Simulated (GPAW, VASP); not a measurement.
Given: the input of a run of VASP 6.6.1 on CuS. Measurements of this composition are mostly on another form, of space group No. 194.

File INCAR:

```
  PREC = Accurate
  ENCUT = 520
  EDIFF = 1E-7
  ISMEAR = 0
  SIGMA = 0.05
  LREAL = False
  LASPH = True
  NELM = 80
  ALGO = Normal
  ISIF = 2
  LWAVE = False
  LCHARG = True
  ISPIN = 2
  MAGMOM = 0.56 0
  LORBIT = 11
  LMAXMIX = 4
  LDAU = True
  LDAUTYPE = 2
  LDAUL = 2 -1
  LDAUU = 5 0
  LDAUJ = 0 0
  LDAUPRINT = 1
  METAGGA = R2SCAN
  LMIXTAU = True
  LELF = True
  LVHAR = True
  NBANDS = 20
```

File KPOINTS:

```
Automatic mesh
0
Gamma
  6 6 6
```

The input POSCAR:

```
CuS
1.0
    3.4355487200      0.0000000000      0.0000000000
   -1.7177743600      2.9752724700      0.0000000000
    0.0000000000      0.0000000000      3.3529253400
Cu S
1 1
Direct
    0.0000000000      0.0000000000      0.0000000000
    0.6666666667      0.3333333333      0.5000000000
```

Potentials or basis: VASP PAW PBE potentials, release 64 (Cu, S).

Command:

```sh
$ cat potpaw_PBE.64/Cu/POTCAR potpaw_PBE.64/S/POTCAR > POTCAR
$ mpirun -np 1 vasp_std > vasp.out
```

Task: Set up the same calculation for GPAW 26.7.0 (ASE script). Potentials or basis there: GPAW PAW data sets (gpaw-data 1.2.1), cutoff 600 eV.

Result: As run (cutoffs and basis follow the program's own potentials, and thresholds, step limits or extra output files can differ):

run.py

```python
from ase.dft.bandgap import bandgap
from ase.io import read, write
from ase.units import GPa
from gpaw import GPAW, PW

atoms = read('POSCAR')
atoms.set_initial_magnetic_moments([0.56, 0.0])

calc = GPAW(mode=PW(600),
            xc='MGGA_X_R2SCAN+MGGA_C_R2SCAN',
            kpts={'size': (6, 6, 6), 'gamma': True},
            occupations={'name': 'methfessel-paxton', 'order': 0, 'width': 0.05},
            setups={'Cu': ':d,5.0'},
            nbands=19,
            convergence={'density': 1e-05, 'energy': 1e-05},
            maxiter=150,
            txt='gpaw.txt')
atoms.calc = calc
energy = atoms.get_potential_energy()
forces = atoms.get_forces()
stress = atoms.get_stress()
calc.write('gs.gpw')
write('result.traj', atoms)
print(f'Energy: {energy:.6f} eV')
print('Forces (eV/A):')
print(forces.round(4))
print('Stress (GPa):', (stress / GPa).round(3))
print('Moments:', calc.get_magnetic_moments().round(3))
print('Fermi level:', round(calc.get_fermi_level(), 4), 'eV')
print(f'Gap: {bandgap(calc)[0]:.4f} eV, direct: {bandgap(calc, direct=True)[0]:.4f} eV')
```

Contents of POSCAR:

```
CuS
1.0
    3.4355487211      0.0000000000      0.0000000000
   -1.7177743606      2.9752724684      0.0000000000
    0.0000000000      0.0000000000      3.3529253400
Cu S
1 1
Direct
    0.0000000000      0.0000000000      0.0000000000
    0.6666666667      0.3333333333      0.5000000000
```

Potentials or basis: GPAW PAW data sets (gpaw-data 1.2.1), pw.

Launch:

```sh
$ OMP_NUM_THREADS=1 python run.py
```

Both were run:

|  | VASP | GPAW |
| --- | --- | --- |
| Pressure | -10.5 GPa | -9.4 GPa |
| Net moment | 0.25 μB per cell | 0.24 μB per cell |

VASP's potentials were made for PBE. GPAW's potentials were made for PBE.

The magnetic state is the one that the start led to; the real crystal's order can differ.

The cell lies far from this level's equilibrium.

How U acts hangs on each program's projectors.

Pressure is positive in compression.

Wall times: r2SCAN+U single point in GPAW, 60 s on one thread of Arm Neoverse V2. The times give a sense of scale, and aren't a controlled comparison. The hosts were shared with other jobs.
